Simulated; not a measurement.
All numbers below come from an electronic-structure code, DFT PBE, scalar-relativistic, plane waves, PAW. All cells share a 420 eV cutoff and Γ-centred k meshes spaced about 0.3 Å⁻¹ or finer (0.25 for metals, 2π included). No spin polarisation.

Temperature and zero-point effects are left out.

Two relaxed structures of Sc4SiS2:

A.

```xyz
7
Lattice="1.8052 1.0422 12.2722 -1.8052 1.0422 12.2722 0.0000 -2.0844 12.2722" Properties=species:S:1:pos:R:3 pbc="T T T"
Sc    0.0000    0.0000   31.9830
Sc    0.0000    0.0000   22.8417
Sc    0.0000    0.0000    4.8337
Sc    0.0000    0.0000   13.9750
Si    0.0000    0.0000    0.0000
S     0.0000    0.0000    8.9919
S     0.0000    0.0000   27.8248
```

B.

```xyz
7
Lattice="3.5419 0.0000 0.0000 -1.7710 3.0674 0.0000 0.0000 0.0000 12.8050" Properties=species:S:1:pos:R:3 pbc="T T T"
Sc    0.0000    2.0449    5.1078
Sc    0.0000    2.0449    1.7388
Sc    1.7710    1.0225    7.6972
Sc    1.7710    1.0225   11.0661
Si    0.0000    0.0000    0.0000
S     1.7710    1.0225    3.4078
S     0.0000    2.0449    9.3972
```

Task: Which would you expect to be lower, and how large is the difference?

Result: A is lower, by 45 meV/atom. A has space group R-3m (No. 166), 19.8 Å³/atom and no gap on its mesh; B has space group P-3m1 (No. 164), 19.9 Å³/atom and no gap. In A, around Sc on its first site lie 3 S at 2.60 Å; Si is surrounded by 6 Sc at 2.69 Å; around S lie 6 Sc at 2.60–2.61 Å; 1 more site not described. In B, Sc on its first site has 3 S at 2.66 Å; around Si lie 6 Sc at 2.68 Å; around S lie 6 Sc at 2.64–2.66 Å; 1 more site not described. Both come from trial cells of a structure search, whose lowest cell (Cmmm, 20.3 Å³/atom) lies 54 meV/atom below the lower of the two.

A magnetic state wasn't ruled out in cells without spin, among them R-3m, P-3m1. Trial moments fell under 0.15 μB along the way in R-3m; another start might hold them. Cells relaxed within their symmetry can be saddle points. Some types were kept out of the candidates beforehand, so the set may lack a known form.

Wall time of the runs with 7 atoms in the input, where recorded: PBE single point (2 runs), 58 s to 2.5 min each; PBE cell relaxation (3 runs), 5.1 to 21 min each. They ran on one thread of AMD EPYC (Zen 3). Launch command: `dft run input.yaml --threads 1 --pin off --max-ram 2560MiB --backend cpu --events-out ev --progress --plain --runs-dir out`. The times give a sense of scale, and aren't a controlled comparison. The hosts were shared, and the program was a development build.
